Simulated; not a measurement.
# 5 guesses for HfSi3 and where they end

All numbers below come from an electronic-structure code, DFT PBE, scalar-relativistic, plane waves, PAW. All cells share a 420 eV cutoff and Γ-centred k meshes spaced at most about 0.3 Å⁻¹ (about 0.25 or finer for metals, 2π included). No spin polarisation in the final relaxations.

Each guess was relaxed in cell and atoms at zero pressure, within the symmetry of its start. Temperature and zero-point effects are left out. Coordination counts Si atoms around Hf (those within 1.25 times the shortest such distance or 1.15 times the sum of covalent radii, 1.27 where that leaves under three; a plus sign parts nearer from farther groups).

| guess | made from | start group | V start (Å³/atom) | end group | V end (Å³/atom) | coordination at the end | gap on mesh (eV) | E over the lowest end (meV/atom) |
| --- | --- | --- | --- | --- | --- | --- | --- | --- |
| 1 | ReMo3 type | Cmmm | 14.5 | Cmmm | 16.2 | Hf 4+4 | 0 | 146 |
| 2 | Ti3Os type | Fm-3m | 17.8 | Fm-3m (BiF3 (D0_3)) | 16.8 | Hf 8+6 | 0 | 374 |
| 3 | random cell | Pmmm | 18.2 | Pmmm | 17.7 | Hf 6 | 0 | 314 |
| 4 | random cell | P4/mmm | 16.0 | ? | ? | ? | ? | ? |
| 5 | ScPt3 type | Pm-3m | 15.1 | Pm-3m (Cu3Au (L1_2)) | 15.7 | Hf 12 | 0 | 0 |

Guess 4 as it starts:

Space group P4/mmm (No. 123). a = 3.925 Å, b = 3.925 Å, c = 4.153 Å, α = 90.00°, β = 90.00°, γ = 90.00°
```json
{"atom": "Hf", "site": "1d", "symmetry": "4/mmm", "x": "0.5000", "y": "0.5000", "z": "0.5000"}
{"atom": "Si", "site": "2e", "symmetry": "mmm.", "x": "0.0000", "y": "0.5000", "z": "0.5000"}
{"atom": "Si", "site": "1c", "symmetry": "4/mmm", "x": "0.5000", "y": "0.5000", "z": "0.0000"}
```

Q: Predict the end of this guess and its energy over the lowest end.

A: It ends in the ReO3 type, space group Pm-3m (No. 221), with a = 5.085 Å, 32.9 Å³/atom and no gap. It lies 1.05 eV/atom over the lowest end, above guess 2 and so the highest of the set. Counting Si atoms around Hf, this end has Hf 6 and the lowest (guess 5) has Hf 12.

```cif
data_structure
_symmetry_space_group_name_H-M 'Pm-3m'
_symmetry_Int_Tables_number 221
_cell_length_a 5.0853
_cell_length_b 5.0853
_cell_length_c 5.0853
_cell_angle_alpha 90.000
_cell_angle_beta 90.000
_cell_angle_gamma 90.000
_cell_volume 131.51
loop_
_atom_site_label
_atom_site_type_symbol
_atom_site_symmetry_multiplicity
_atom_site_Wyckoff_symbol
_atom_site_fract_x
_atom_site_fract_y
_atom_site_fract_z
_atom_site_occupancy
Hf1 Hf 1 b 0.50000 0.50000 0.50000 1
Si1 Si 3 c 0.00000 0.50000 0.50000 1
```

Energies over the elements count from the elements' standard structures at the same level, with no fitted energy shifts.

Q: Is the lowest end bound against the elements?

A: Yes: its formation energy is −0.05 eV/atom. Whether it is stable depends on the other phases of the system, which aren't compared here.

Spin–orbit coupling, which can matter for Hf, is left out. Cells relaxed within their symmetry can be saddle points. A lower structure may well exist outside this small set. Some candidate types were left out of the draw beforehand, so a known form may be missing.

Timing: 5 of the runs behind this (PBE cell relaxation; inputs of 4 atoms) needed 57 s to 5.3 min of wall time each (median 91 s), on one thread of Intel Xeon at 2.5 GHz (Skylake/Cascade Lake). Launch command: `dft run input.yaml --threads 1 --pin off --max-ram 2560MiB --backend cpu --events-out ev --progress --plain --runs-dir out`. The hosts were shared, and the program was a development build.
